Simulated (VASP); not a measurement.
# GaN: surface energy

GaN, slab, 16 atoms in the cell. LDA; PAW potentials Ga_d, N (LDA set).

Crystal: GaN, P6_3mc; Vacuum (Å): 12; k-point spacing in the plane (1/Å): 0.35; Face: (1 0 0); Atomic planes: 8; Free planes on each face: all; Starting cell: bulk cell relaxed first with the same functional.

## Input

INCAR.step1:
```
PREC = Accurate ; ENCUT = 525
EDIFF = 1E-6 ; ISMEAR = 0
SIGMA = 0.05 ; LREAL = F
LASPH = T ; ALGO = Normal
NELM = 120 ; LWAVE = F
LCHARG = F ; GGA = CA
KPAR = 8
```

INCAR.step3, as INCAR.step1 but for:
```
+ LVHAR = T
+ LVACPOTAV = T
+ LDIPOL = T
+ IDIPOL = 3
+ DIPOL = 0.5 0.5 0.5
+ IBRION = 2
+ NSW = 80
+ EDIFFG = -0.02
+ ISIF = 2
```

KPOINTS.step1:
```
Automatic mesh
0
Gamma
  6 4 20
  0 0 0
```

KPOINTS.step2:
```
Automatic mesh
0
Gamma
  6 4 1
  0 0 0
```

POSCAR.step1:
```
GaN
1.0
    3.1567656796      0.0000000000      0.0000000000
    0.0000000000      5.1478352215      0.0000000000
    1.5783828398      0.0000000000      2.7338392723
Ga N
2 2
Direct
    0.6666666700      0.5000000000      0.6666666700
    0.3333333300      0.0000000000      0.3333333300
    0.6666666700      0.8763168914      0.6666666700
    0.3333333300      0.3763168914      0.3333333300
```

POSCAR.step2:
```
GaN
1.0
    3.1567656796      0.0000000000      0.0000000000
    0.0000000000      5.1478352215      0.0000000000
    0.0000000000      0.0000000000     21.1127975946
Ga N
8 8
Direct
    0.0000000050      0.5000000000      0.3273502598
    0.4999999950      0.0000000000      0.2841878237
    0.5000000050      0.5000000000      0.4568375652
    0.9999999950      0.0000000000      0.4136751292
    0.0000000050      0.5000000000      0.5863248708
    0.4999999950      0.0000000000      0.5431624347
    0.5000000050      0.5000000000      0.7158121763
    0.9999999950      0.0000000000      0.6726497402
    0.0000000050      0.8763168914      0.3273502598
    0.4999999950      0.3763168914      0.2841878237
    0.5000000050      0.8763168914      0.4568375652
    0.9999999950      0.3763168914      0.4136751292
    0.0000000050      0.8763168914      0.5863248708
    0.4999999950      0.3763168914      0.5431624347
    0.5000000050      0.8763168914      0.7158121763
    0.9999999950      0.3763168914      0.6726497402
```

Commands (each step's output is kept before the next begins):
```
cat potpaw_LDA.64/Ga_d/POTCAR potpaw_LDA.64/N/POTCAR > POTCAR
cp INCAR.step1 INCAR
cp KPOINTS.step1 KPOINTS
cp POSCAR.step1 POSCAR
mpirun -np 8 vasp_std > vasp.out
rm WAVECAR CHG
cp KPOINTS.step2 KPOINTS
cp POSCAR.step2 POSCAR
mpirun -np 8 vasp_std > vasp.out
rm WAVECAR CHG
cp INCAR.step3 INCAR
mpirun -np 8 vasp_std > vasp.out
```

## Result

- Surface energy (J/m²): 1.98
- Surface energy, atoms not relaxed (J/m²): 2.49

Ionisation potential: 5.96 eV on both faces.

Electron affinity: 4.26 eV on both faces.

Spacings from the top against the bulk: -22.6 %, +4.3 %, -3.6 %.

Limits: The face is cut as in the bulk; no reconstruction is tried; band edges are those on the mesh, and even and odd meshes hold different points.

VASP 6.6.1 took 1461 s on 8 cores (Intel Xeon Platinum 8488C (Sapphire Rapids)), a shared host.
